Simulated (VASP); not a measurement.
# ZnS in VASP: a series of runs, part 2 of 2

VASP 6.6.1. Earlier steps stand in the parts before.

## 3. Single point, PBE+D3(BJ)

This run uses another cell than the first one, of 179.93 Å³/atom, 0.991 times its volume.

The input, INCAR:

```
SYSTEM = ZnS
PREC = Accurate ; ENCUT = 520
EDIFF = 1E-6 ; ISMEAR = 0
SIGMA = 0.02 ; LREAL = .FALSE.
LASPH = .TRUE. ; NELM = 80
ALGO = Normal ; ISIF = 2
LWAVE = .FALSE. ; LCHARG = .FALSE.
LDIPOL = .TRUE. ; IDIPOL = 3
DIPOL = 0.5 0.5 0.500 ; GGA = PE
IVDW = 12 ; NBANDS = 16
```

The input, KPOINTS:

```
Automatic mesh
0
G
  9 9 1
  0 0 0
```

The input, POSCAR:

```
ZnS
1.0
    3.8523177439      0.0000000000      0.0000000000
   -1.9261588720      3.3362050297      0.0000000000
    0.0000000000      0.0000000000     28.0000000000
Zn S
1 1
Direct
    0.3333333333      0.6666666667      0.5081071429
    0.6666666667      0.3333333333      0.4918928571
```

Potentials or basis: VASP PAW PBE potentials, release 64 (Zn, S).

The run is started by

```bash
$ cat potpaw_PBE.64/Zn/POTCAR potpaw_PBE.64/S/POTCAR > POTCAR
$ mpirun -np 1 vasp_std > vasp.out
```

OUTCAR:

```text
SYSTEM = ZnS
   PREC = Accurate
   ENCUT = 520
   EDIFF = 1E-6
   ISMEAR = 0
   LREAL = .FALSE.
   LASPH = .TRUE.
   NELM = 80
   ISIF = 2
   GGA = PE
   IVDW = 12
 IVDW          = 12

 ion  position               nearest neighbor table
   1  0.333  0.667  0.508-   2 2.27   2 2.27   2 2.27
   2  0.667  0.333  0.492-   1 2.27   1 2.27   1 2.27

  LATTYP: Found a hexagonal cell.
 ALAT       =     3.8523177439
 C/A-ratio  =     7.2683516422

  Lattice vectors:

 A1 = (   3.8523177439,   0.0000000000,   0.0000000000)
 A2 = (  -1.9261588720,   3.3362050297,   0.0000000000)
 A3 = (   0.0000000000,   0.0000000000,  28.0000000000)

Analysis of symmetry for initial positions (statically):
=====================================================================
 Subroutine PRICEL returns:
 Original cell was already a primitive cell.

 Routine SETGRP: Setting up the symmetry group for a
 hexagonal supercell.

 Subroutine GETGRP returns: Found  6 space group operations
 (whereof  6 operations were pure point group operations)
 out of a pool of 24 trial point group operations.

The static configuration has the point symmetry C_3v.

Analysis of symmetry for dynamics (positions and initial velocities):
=====================================================================
 Subroutine PRICEL returns:
 Original cell was already a primitive cell.

 Routine SETGRP: Setting up the symmetry group for a
 hexagonal supercell.

 Subroutine GETGRP returns: Found  6 space group operations
 (whereof  6 operations were pure point group operations)
 out of a pool of 24 trial point group operations.

The dynamic configuration has the point symmetry C_3v.

 Subroutine INISYM returns: Found  6 space group operations
 (whereof  6 operations are pure point group operations),
 and found     1 'primitive' translations

----------------------------------------------------------------------------------------

[... 106 lines left out ...]
   AEXX    =    0.0000 exact exchange contribution
   IVDW    =    12    specifies the selected vdW correction
   LEPSILON=     F    determine dielectric tensor
   LRPA    =     F    only Hartree local field effects (RPA)
 non-spin polarized calculation
 Gauss-broadening in eV      SIGMA  =   0.02
  energy-cutoff  :      520.00
  volume of cell :      359.86
 maximum number of plane-waves:      9741
 NGX is ok and might be reduce to    30
   NGX = 15   NGY = 15   NGZ =105

 dipolmoment           0.000000      0.000000      0.000001 electrons x Angstroem

 number of electron      17.9999994 magnetization

 dipolmoment           0.000000      0.000000     -0.095420 electrons x Angstroem

 Free energy of the ion-electron system (eV)
  ---------------------------------------------------
  ext. energy  EPLUGINS =         0.00000000
  ---------------------------------------------------
  free energy    TOTEN  =        -6.31847420 eV

  energy without entropy =       -6.31847420  energy(sigma->0) =       -6.31847420

 E-fermi :  -4.8391     XC(G=0):  -1.5075

 val. band max:       -4.9425604862   @ k =   0.0000   0.0000   0.0000
 cond. band min:      -2.4260797380   @ k =   0.0000   0.0000   0.0000
 fundamental gap:      2.5164807481
 Fermi energy:        -4.8390716626

 k-point     1 :       0.0000    0.0000    0.0000
  band No.  band energies     occupation
      1     -17.0738      2.00000
      2     -11.1583      2.00000
      3     -11.1583      2.00000
      4     -10.6533      2.00000
      5     -10.6533      2.00000
      6     -10.6471      2.00000
[... 205 lines left out ...]
      3     -10.8689      2.00000
      4     -10.7590      2.00000
      5     -10.6781      2.00000
      6     -10.2502      2.00000
[... 8 lines left out ...]
     15       4.3919      0.00000
     16       4.6656      0.00000

------------------------ aborting loop because EDIFF is reached ----------------------------------------

 vacuum level on the upper side and lower side of the slab       (xc-potential included)        -0.665         0.652

 Edisp (eV)   -0.26015

 E8    (eV) :    -0.1099

  FORCE on cell =-STRESS in cart. coord.  units (eV):
  Direction    XX          YY          ZZ          XY          YZ          ZX
  --------------------------------------------------------------------------------------
  -------------------------------------------------------------------------------------
  Total      -0.44199    -0.44199    -0.21911     0.00000    -0.00000     0.00000
  in kB      -1.96785    -1.96785    -0.97553     0.00000    -0.00000     0.00000
  external pressure =       -1.64 kB  Pullay stress =        0.00 kB

 VOLUME and BASIS-vectors are now :
 -----------------------------------------------------------------------------
  energy-cutoff  :      520.00
  volume of cell :      359.86
      direct lattice vectors                 reciprocal lattice vectors
     3.852317744  0.000000000  0.000000000     0.259583987  0.149870885  0.000000000
    -1.926158872  3.336205030  0.000000000     0.000000000  0.299741770  0.000000000
     0.000000000  0.000000000 28.000000000     0.000000000  0.000000000  0.035714286

 POSITION                                       TOTAL-FORCE (eV/Angst)
 -----------------------------------------------------------------------------------
     -0.00000      2.22414     14.22700         0.000000     -0.000000     -0.469559
      1.92616      1.11207     13.77300        -0.000000      0.000000      0.469559
 -----------------------------------------------------------------------------------
    total drift:                                0.000001     -0.000001      0.000138

  FREE ENERGIE OF THE ION-ELECTRON SYSTEM (eV)
  ---------------------------------------------------
  free  energy   TOTEN  =        -6.5786198992 eV

  energy  without entropy=       -6.5786198992  energy(sigma->0) =       -6.57861990

 vacuum level on the upper side and lower side of the slab         0.147         1.490
```

OSZICAR:

```text
N       E                     dE             d eps       ncg     rms          rms(c)
DAV:   1     0.933672133319E+02    0.93367E+02   -0.60213E+03   392   0.770E+02
DAV:   2     0.573253298504E+01   -0.87635E+02   -0.81935E+02   512   0.169E+02
DAV:   3    -0.657033109716E+01   -0.12303E+02   -0.12207E+02   416   0.596E+01
[... 15 lines left out ...]
DAV:  19    -0.631846408967E+01   -0.16812E-04   -0.87278E-07   344   0.373E-03    0.384E-03
DAV:  20    -0.631846792726E+01   -0.38376E-05   -0.95886E-08   352   0.147E-03    0.228E-03
DAV:  21    -0.631847170447E+01   -0.37772E-05   -0.14523E-07   328   0.154E-03    0.108E-03
DAV:  22    -0.631847359492E+01   -0.18905E-05   -0.50735E-08   360   0.969E-04    0.117E-03
DAV:  23    -0.631847420447E+01   -0.60955E-06   -0.10732E-08   312   0.605E-04
   1 F= -.65786199E+01 E0= -.65786199E+01  d E =-.655615E-15
```

Run time: 84 s. Hardware: 1 thread of Intel Xeon Platinum 8488C (Sapphire Rapids), shared host; peak memory 0.48 GiB.

What came out:

| Item | Value |
| --- | --- |
| Free energy | -6.5786 eV |
| Largest force | 0.470 eV/Å |
| Band gap on the k mesh | 2.52 eV, direct |
| Dispersion energy per atom | -0.130 eV |

Forces on the atoms (eV/Å):
```
Zn   0.000  0.000 -0.470
S    0.000  0.000  0.470
```

## 4. Single point, PBE+D3(BJ)

The input, INCAR:

```
SYSTEM = ZnS
PREC = Accurate
ENCUT = 520
EDIFF = 1E-7
ISMEAR = 0
SIGMA = 0.02
LREAL = .False.
LASPH = .True.
NELM = 100
ALGO = Normal
ISIF = 2
LWAVE = .False.
LCHARG = .False.
LDIPOL = .True.
IDIPOL = 3
DIPOL = 0.5 0.5 0.500
GGA = PE
IVDW = 12
NBANDS = 16
```

The input, KPOINTS:

```
Automatic mesh
0
Gamma
  9 9 1
  0 0 0
```

The input, POSCAR:

```
ZnS
1.0
    3.8698825579      0.0000000000      0.0000000000
   -1.9349412790      3.3514166048      0.0000000000
    0.0000000000      0.0000000000     28.0000000000
Zn S
1 1
Direct
    0.3333333333      0.6666666667      0.5000325649
    0.6666666667      0.3333333333      0.4999674351
```

Potentials or basis: VASP PAW PBE potentials, release 64 (Zn, S).

The run is started by

```bash
$ cat potpaw_PBE.64/Zn/POTCAR potpaw_PBE.64/S/POTCAR > POTCAR
$ mpirun -np 1 vasp_std > vasp.out
```

OUTCAR:

```text
SYSTEM = ZnS
   PREC = Accurate
   ENCUT = 520
   EDIFF = 1E-7
   ISMEAR = 0
   LREAL = .False.
   LASPH = .True.
   NELM = 100
   ISIF = 2
   GGA = PE
   IVDW = 12
 IVDW          = 12

 ion  position               nearest neighbor table
   1  0.333  0.667  0.500-   2 2.23   2 2.23   2 2.23
   2  0.667  0.333  0.500-   1 2.23   1 2.23   1 2.23

  LATTYP: Found a hexagonal cell.
 ALAT       =     3.8698825579
 C/A-ratio  =     7.2353616889

  Lattice vectors:

 A1 = (   3.8698825579,   0.0000000000,   0.0000000000)
 A2 = (  -1.9349412790,   3.3514166048,   0.0000000000)
 A3 = (   0.0000000000,   0.0000000000,  28.0000000000)

Analysis of symmetry for initial positions (statically):
=====================================================================
 Subroutine PRICEL returns:
 Original cell was already a primitive cell.

 Routine SETGRP: Setting up the symmetry group for a
 hexagonal supercell.

 Subroutine GETGRP returns: Found  6 space group operations
 (whereof  6 operations were pure point group operations)
 out of a pool of 24 trial point group operations.

The static configuration has the point symmetry C_3v.

Analysis of symmetry for dynamics (positions and initial velocities):
=====================================================================
 Subroutine PRICEL returns:
 Original cell was already a primitive cell.

 Routine SETGRP: Setting up the symmetry group for a
 hexagonal supercell.

 Subroutine GETGRP returns: Found  6 space group operations
 (whereof  6 operations were pure point group operations)
 out of a pool of 24 trial point group operations.

The dynamic configuration has the point symmetry C_3v.

 Subroutine INISYM returns: Found  6 space group operations
 (whereof  6 operations are pure point group operations),
 and found     1 'primitive' translations

----------------------------------------------------------------------------------------

[... 106 lines left out ...]
   AEXX    =    0.0000 exact exchange contribution
   IVDW    =    12    specifies the selected vdW correction
   LEPSILON=     F    determine dielectric tensor
   LRPA    =     F    only Hartree local field effects (RPA)
 non-spin polarized calculation
 Gauss-broadening in eV      SIGMA  =   0.02
  energy-cutoff  :      520.00
  volume of cell :      363.15
 maximum number of plane-waves:      9825
 NGX is ok and might be reduce to    30
   NGX = 15   NGY = 15   NGZ =105

 dipolmoment           0.000000      0.000000      0.000000 electrons x Angstroem

 number of electron      18.0000022 magnetization

 dipolmoment           0.000000      0.000000     -0.000399 electrons x Angstroem

 Free energy of the ion-electron system (eV)
  ---------------------------------------------------
  ext. energy  EPLUGINS =         0.00000000
  ---------------------------------------------------
  free energy    TOTEN  =        -6.39613932 eV

  energy without entropy =       -6.39613932  energy(sigma->0) =       -6.39613932

 E-fermi :  -5.0810     XC(G=0):  -1.4625

 val. band max:       -5.1900183562   @ k =   0.0000   0.0000   0.0000
 cond. band min:      -2.5887858527   @ k =   0.0000   0.0000   0.0000
 fundamental gap:      2.6012325035
 Fermi energy:        -5.0809818673

 k-point     1 :       0.0000    0.0000    0.0000
  band No.  band energies     occupation
      1     -17.3552      2.00000
      2     -11.4640      2.00000
      3     -11.4640      2.00000
      4     -10.8404      2.00000
      5     -10.8404      2.00000
      6     -10.7385      2.00000
[... 205 lines left out ...]
      3     -11.0413      2.00000
      4     -10.9846      2.00000
      5     -10.8871      2.00000
      6     -10.4552      2.00000
[... 8 lines left out ...]
     15       4.8308      0.00000
     16       4.8891      0.00000

------------------------ aborting loop because EDIFF is reached ----------------------------------------

 vacuum level on the upper side and lower side of the slab       (xc-potential included)        -0.011        -0.005

 Edisp (eV)   -0.25854

 E8    (eV) :    -0.1092

  FORCE on cell =-STRESS in cart. coord.  units (eV):
  Direction    XX          YY          ZZ          XY          YZ          ZX
  --------------------------------------------------------------------------------------
  -------------------------------------------------------------------------------------
  Total       0.06850     0.06850    -0.00862    -0.00000     0.00000     0.00000
  in kB       0.30222     0.30222    -0.03802    -0.00000     0.00000     0.00000
  external pressure =        0.19 kB  Pullay stress =        0.00 kB

 VOLUME and BASIS-vectors are now :
 -----------------------------------------------------------------------------
  energy-cutoff  :      520.00
  volume of cell :      363.15
      direct lattice vectors                 reciprocal lattice vectors
     3.869882558  0.000000000  0.000000000     0.258405775  0.149190644  0.000000000
    -1.934941279  3.351416605  0.000000000     0.000000000  0.298381287  0.000000000
     0.000000000  0.000000000 28.000000000     0.000000000  0.000000000  0.035714286

 POSITION                                       TOTAL-FORCE (eV/Angst)
 -----------------------------------------------------------------------------------
     -0.00000      2.23428     14.00091         0.000000     -0.000000     -0.000923
      1.93494      1.11714     13.99909        -0.000000      0.000000      0.000923
 -----------------------------------------------------------------------------------
    total drift:                                0.000002     -0.000001     -0.000205

  FREE ENERGIE OF THE ION-ELECTRON SYSTEM (eV)
  ---------------------------------------------------
  free  energy   TOTEN  =        -6.6546762523 eV

  energy  without entropy=       -6.6546762523  energy(sigma->0) =       -6.65467625

 vacuum level on the upper side and lower side of the slab         0.820         0.825
```

Run time: 88 s. Hardware: 1 thread of Intel Xeon Platinum 8488C (Sapphire Rapids), shared host; peak memory 0.47 GiB.

What came out:

| Item | Value |
| --- | --- |
| Free energy | -6.6547 eV |
| Band gap on the k mesh | 2.60 eV, direct |
| Dispersion energy per atom | -0.129 eV |
